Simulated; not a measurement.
## Structure relaxation of H3Rh

Theory: DFT PBE, scalar-relativistic, plane waves, PAW. Cutoff 420 eV, Γ-centred k mesh, Gaussian smearing, no spin polarisation in the final step.

The start puts H3Rh on the BiF3 (D0_3) structure type (Fm-3m, No. 225), with Rh in place of Bi, H in place of F, at a guessed volume.

```xyz
4
Lattice="0.0000 2.6076 2.6076 2.6076 0.0000 2.6076 2.6076 2.6076 0.0000" Properties=species:S:1:pos:R:3 pbc="T T T"
H     2.6076    2.6076    2.6076
H     1.3038    1.3038    1.3038
H     3.9114    3.9114    3.9114
Rh    0.0000    0.0000    0.0000
```

Cell and atoms relax at zero pressure; the relaxation can't lower the symmetry of the start. After a coarse first stage the cell is made exact in the group found at 0.06 Å.

Energies over the elements count from the elements' standard structures at the same level (H₂ as a molecule), with no empirical corrections.

Problem. What does it relax into?

Solution. It keeps Fm-3m (No. 225). The result has the BiF3 (D0_3) structure. Conventional cell: a = 4.520 Å. H on Wyckoff site b (1 atom of the primitive cell) is coordinated by 8 H at 1.96 Å and 6 Rh at 2.26 Å; H on Wyckoff site c (2 atoms of the primitive cell) has 4 H at 1.96 Å, 4 Rh at 1.96 Å and 6 H at 2.26 Å; around Rh lie 8 H at 1.96 Å and 6 H at 2.26 Å.

```
H Rh
1.0
     0.00000    2.26018    2.26018
     2.26018    0.00000    2.26018
     2.26018    2.26018    0.00000
H Rh
3 1
Direct
  0.50000 0.50000 0.50000
  0.25000 0.25000 0.25000
  0.75000 0.75000 0.75000
  0.00000 0.00000 0.00000
```

Problem. What are its volume, energy, density and gap?

Solution. The volume per atom is 5.77 Å³. The density is 7.62 g/cm³. The energy over the elements is 0.48 eV/atom and the gap on the 18×18×18 mesh is 0 eV (a metal).

The final run used a 18×18×18 mesh on its 4-atom cell and 0.10 eV smearing. The k mesh leaves about 4 meV/atom of noise in metals. Symmetry constrained the relaxation, so the result can be a saddle point. The steps took of the order of 21 core-seconds in all.

Cost: 3 runs of about 0.35 core-minutes in all, on Arm Neoverse V1 (shared hosts).